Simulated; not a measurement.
# NaTiF₂, relaxation

Run with:

```bash
dft run input.yaml --threads 2 --pin off --max-ram 4096MiB --backend cpu --events-out ev --progress --plain --runs-dir out
```

The input file (plane waves):

```yaml
crystal:
  lattice:
    - [1.552988, 2.637066, -0.001069]
    - [-1.558423, 2.640204, 0.006946]
    - [-1.572461, 0.887821, 6.19572]
  atoms:
    - { symbol: Ti, position: [0.001799, 0.997599, 0.003032] }
    - { symbol: Na, position: [0.478279, 0.987283, 0.516472] }
    - { symbol: F, position: [0.23116, 0.457423, 0.812152] }
    - { symbol: F, position: [0.729578, 0.572444, 0.183785] }
kpoints:
  mp_grid: { grid: [7, 7, 3], shift: [0.0, 0.0, 0.0] }
magnetization:
  spin_polarized: true
scf:
  occupations: { method: fermi_dirac }
  lower_state_search: "off"
hamiltonian:
  pseudopotentials: { kind: paw }
  xc: pbe
  hubbard:
    projectors: all-electron-ortho-atomic
    sites: [{ species: Ti, l: d, u_eff: 6.59 }]
basis:
  ecutwfc: 420
  fft_grid_basis: typed
relax:
  max_steps: 80
  f_tol: 0.03
output:
  forces: true
  stress: true
  eigenvalues: true
  bader: true
  populations: true
  elf: true
  write_potential: true
  volumetric_format: npy
  dos:
    e_range: [-12, 8]
    de: 0.05
    projected: { site_lists: { F: [F], Na: [Na], Ti: [Ti] } }
  write_density: true
checkpoint:
  read: saved_state
```

Origin of the cell: a cell with some sites substituted, so it need not be a known compound.

The smearing width isn't typed, so it takes its default of 0.1 eV.

The saved state is a converged single point of the same cell. Its moments changed on the way.

Steps:

```json
{"step": "1", "ΔF (meV/atom)": "0.0", "max force component (eV/Å)": "0.757", "SCF iterations": "8", "step was": "accepted"}
{"step": "2", "ΔF (meV/atom)": "-21.0", "max force component (eV/Å)": "0.651", "SCF iterations": "9", "step was": "accepted"}
{"step": "3", "ΔF (meV/atom)": "-102.7", "max force component (eV/Å)": "1.422", "SCF iterations": "20", "step was": "accepted"}
{"step": "4", "ΔF (meV/atom)": "-211.0", "max force component (eV/Å)": "1.301", "SCF iterations": "11", "step was": "accepted"}
{"step": "5", "ΔF (meV/atom)": "-276.7", "max force component (eV/Å)": "0.228", "SCF iterations": "10", "step was": "accepted"}
{"step": "6", "ΔF (meV/atom)": "-278.1", "max force component (eV/Å)": "0.170", "SCF iterations": "11", "step was": "accepted"}
{"step": "7", "ΔF (meV/atom)": "-279.1", "max force component (eV/Å)": "0.012", "SCF iterations": "8", "step was": "accepted"}
{"step": "8", "ΔF (meV/atom)": "-279.1", "max force component (eV/Å)": "0.013", "SCF iterations": "6", "step was": "accepted"}
```

Step 1, with forces in eV/Å:

```xyz
4
Lattice="1.553 2.637 -0.001 -1.558 2.640 0.007 -1.572 0.888 6.196" Properties=species:S:1:pos:R:3:forces:R:3 pbc="T T T" step=1
Ti   -1.557    2.641    0.026   -0.568   -0.118   -0.013
Na   -1.608    4.326    3.206    0.004    0.002   -0.183
F    -1.631    2.538    5.035    0.256    0.688   -0.562
F    -0.048    3.598    1.142    0.308   -0.572    0.757
```

Step 2, with forces in eV/Å:

```xyz
4
Lattice="1.553 2.637 -0.001 -1.558 2.640 0.007 -1.572 0.888 6.196" Properties=species:S:1:pos:R:3:forces:R:3 pbc="T T T" step=2
Ti   -1.574    2.633    0.039   -0.318   -0.063   -0.207
Na   -1.600    4.343    3.163    0.000    0.005   -0.044
F    -1.625    2.562    5.016    0.143    0.408   -0.399
F    -0.045    3.566    1.190    0.174   -0.350    0.651
```

Step 3, with forces in eV/Å:

```xyz
4
Lattice="1.553 2.637 -0.001 -1.558 2.640 0.007 -1.572 0.888 6.196" Properties=species:S:1:pos:R:3:forces:R:3 pbc="T T T" step=3
Ti   -1.603    2.613    0.022    0.079   -0.025    0.207
Na   -1.589    4.379    3.118   -0.007   -0.002   -0.006
F    -1.613    2.607    4.934   -0.042    0.166   -1.422
F    -0.039    3.505    1.334   -0.030   -0.140    1.221
```

Step 4, with forces in eV/Å:

```xyz
4
Lattice="1.553 2.637 -0.001 -1.558 2.640 0.007 -1.572 0.888 6.196" Properties=species:S:1:pos:R:3:forces:R:3 pbc="T T T" step=4
Ti   -1.605    2.608    0.018    0.075    0.000    0.257
Na   -1.588    4.392    3.094   -0.015   -0.038    0.102
F    -1.609    2.626    4.771   -0.050    0.025   -1.301
F    -0.041    3.479    1.527   -0.011    0.014    0.942
```

Step 5, with forces in eV/Å:

```xyz
4
Lattice="1.553 2.637 -0.001 -1.558 2.640 0.007 -1.572 0.888 6.196" Properties=species:S:1:pos:R:3:forces:R:3 pbc="T T T" step=5
Ti   -1.602    2.608    0.040    0.025    0.015   -0.100
Na   -1.592    4.386    3.104   -0.026   -0.045    0.175
F    -1.612    2.627    4.576    0.015   -0.020   -0.228
F    -0.038    3.483    1.688   -0.014    0.050    0.154
```

Step 6, with forces in eV/Å:

```xyz
4
Lattice="1.553 2.637 -0.001 -1.558 2.640 0.007 -1.572 0.888 6.196" Properties=species:S:1:pos:R:3:forces:R:3 pbc="T T T" step=6
Ti   -1.601    2.612    0.014    0.027    0.000    0.161
Na   -1.596    4.381    3.129   -0.016   -0.022   -0.023
F    -1.604    2.628    4.535   -0.001   -0.035    0.032
F    -0.042    3.483    1.730   -0.010    0.057   -0.170
```

Step 8, with forces in eV/Å:

```xyz
4
Lattice="1.553 2.637 -0.001 -1.558 2.640 0.007 -1.572 0.888 6.196" Properties=species:S:1:pos:R:3:forces:R:3 pbc="T T T" step=8
Ti   -1.593    2.614    0.031    0.000    0.000    0.001
Na   -1.602    4.377    3.128   -0.002   -0.002    0.000
F    -1.604    2.618    4.541    0.002   -0.011    0.000
F    -0.044    3.495    1.709    0.001    0.013   -0.001
```

- Free energy lowered by: 279.1 meV/atom
- Final pressure: 7.75 GPa
- Relaxation steps listed: 8
- Site moments at the end (small spheres, which read low): Ti1 +2.1 μB
- Total moment: 2.99 μB

Caveats: the SCF threshold is looser than advised for a stress; the k mesh is coarse if the cell is a metal; the magnetic state was chosen at the start cell and may not be the lowest after relaxing.

Time: 2.1 min on 2 threads of Intel(R) Xeon(R) Platinum 8488C (Sapphire Rapids), with other jobs on the host, peak memory 0.61 GiB, from a saved density.
